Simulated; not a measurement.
## BaIn4 single point

Input file of the program:

```yaml
crystal:
  lattice:
    - [-0.05538849, 5.15505177, 0.1855536]
    - [5.06352869, -0.05538849, 0.15413102]
    - [2.32137824, 2.3298938, -5.83156028]
  atoms:
    - { symbol: In, position: [0.790287, 0.266315, 0.47674] }
    - { symbol: In, position: [0.282576, 0.691997, 0.48775] }
    - { symbol: In, position: [0.398451, 0.398143, 0.200806] }
    - { symbol: In, position: [0.586941, 0.612206, 0.756135] }
    - { symbol: Ba, position: [0.984375, 0.994929, 0.014647] }
kpoints:
  mp_grid: { grid: [4, 4, 3], shift: [0.5, 0.0, 0.0] }
magnetization:
  spin_polarized: false
scf:
  occupations: { method: methfessel_paxton, width: 0.021 }
  lower_state_search: "off"
  max_iter: 200
hamiltonian:
  pseudopotentials: { kind: paw }
  xc: r2scan
basis:
  ecutwfc: 500
  fft_grid_basis: typed
output:
  forces: true
  stress: true
  eigenvalues: true
  bader: true
  populations: true
  elf: true
  write_potential: true
  volumetric_format: npy
  dos:
    e_range: [-12, 8]
    de: 0.05
    projected: { site_lists: { Ba: [Ba], In: [In] } }
  write_density: true
checkpoint:
  read: saved_state
```

Command:

```sh
dft run input.yaml --threads 1 --pin off --max-ram 2560MiB --backend cpu --events-out ev --progress --plain --runs-dir out
```

The run starts from an earlier solution of this cell. 

Excerpt of what it printed:

```
Pseudopotentials: kind: paw
Pseudopotential: In, paw, valence charge 13, recommended cutoff 500 eV (meta_gga), In.paw
Pseudopotential: Ba, paw, valence charge 10, recommended cutoff 500 eV (meta_gga), Ba.paw
Functional definition: r2SCAN
  exchange = r2scan_x(k0 = k0, k1 = k1, a1 = a1)
  correlation = r2scan_c
Crystal: 5 atoms, lattice volume = 156.279 Å³
Basis set: ecut = 500 eV, 3963 PW (Γ), exchange–correlation on 160×160×200 points (64 copies of the dense FFT grid, shifted against one another)
Bands: 38, of which v1, the nominal top of the filled ones, is band 31 counted from 1 (30 counted from 0)
Symmetry: 1 space group operations
Space group: P1 (ITA 1), of the structure as read, at distance tolerance 5.4e-5 Å
k-points: 24 of 48 (time reversal used)
Initial density: read from a saved state, or passed on in memory by an earlier SCF of this step, an earlier step, the calling program or the single point that the run made first
Functional: x = r2scan, c = r2scan; τ floored in thin density (d = 2e-4 eV/Å³)
Free energy (F): -28413.6334 eV
Harris-Foulkes:  -28413.6334 eV  (|F-HF|=4.73e-9)
Internal energy: -28413.6335 eV  (E = F + TS)
E sigma→0 (E₀):  -28413.6334 eV
Entropy (-TS):   0.0000 eV (0.005 meV/atom)
Fermi energy:    9.2009 eV
--- Per-component energies (eV) ---
  E_band       = -234.4850
  E_kinetic    = 1138.9387
  E_local      = -5469.6121  (includes V_loc(G=0)·N_el)
  E_nonlocal   = 1521.1363
  E_hartree    = 2195.8600
  E_xc         = -963.0374
  E_vxc        = -578.3429  (∫ρ·V_xc dr)
  E_paw        = -21982.3094  (= ΣΔE_a)
  E_vpaw       = -1276.1963  (= ΣTr[D̂ρ^β])
  E_aug_tail   = 0.0000  (compensation charges beyond the density's cutoff)
  E_vtau       = 37.8788  (kinetic-family band-sum trace: ∫τ·v_τ [+ j·A + Jᵃ·Aᵃ] dr)
  E_ewald      = -4858.5422
  E_core_change = 3.9326  (= ΣΔE_core)
  E_smearing   = 0.0000  (= −TS)
--- Forces (eV/Å), atoms counted from 1 ---
  atom   1  In    -0.4903    -0.1803    -0.1640
  atom   2  In     1.1519    -1.0054     0.0139
  atom   3  In    -0.8038     0.3082    -0.6301
  atom   4  In     0.3562     0.9107     0.5219
  atom   5  Ba    -0.2140    -0.0332     0.2583
--- Stress (GPa, compression-positive) ---
        0.1495       0.4511      -2.8227
        0.4511      -0.3534      -2.4731
       -2.8227      -2.4731       3.5298
  P = ⅓ Tr σ = 1.1086 GPa (11.086 kbar)
--- Löwdin populations: 5 sites ---
  site symbol       q [e]
     0     In     13.3001
     1     In     13.2384
     2     In     13.5134
     3     In     13.4694
     4     Ba      8.1623
  spilling = 0.0051 (of n_electrons = 62.0000)
```

Origin: a known structure type with other elements, at an estimated volume, so it need not be a known compound. Caveats: the k mesh is coarse if the cell is a metal; atoms or cell far from equilibrium.

Run time: the run behind this (5 atoms in its input) took 1.9 min of wall time on one thread (processor not recorded). The program was a development build.
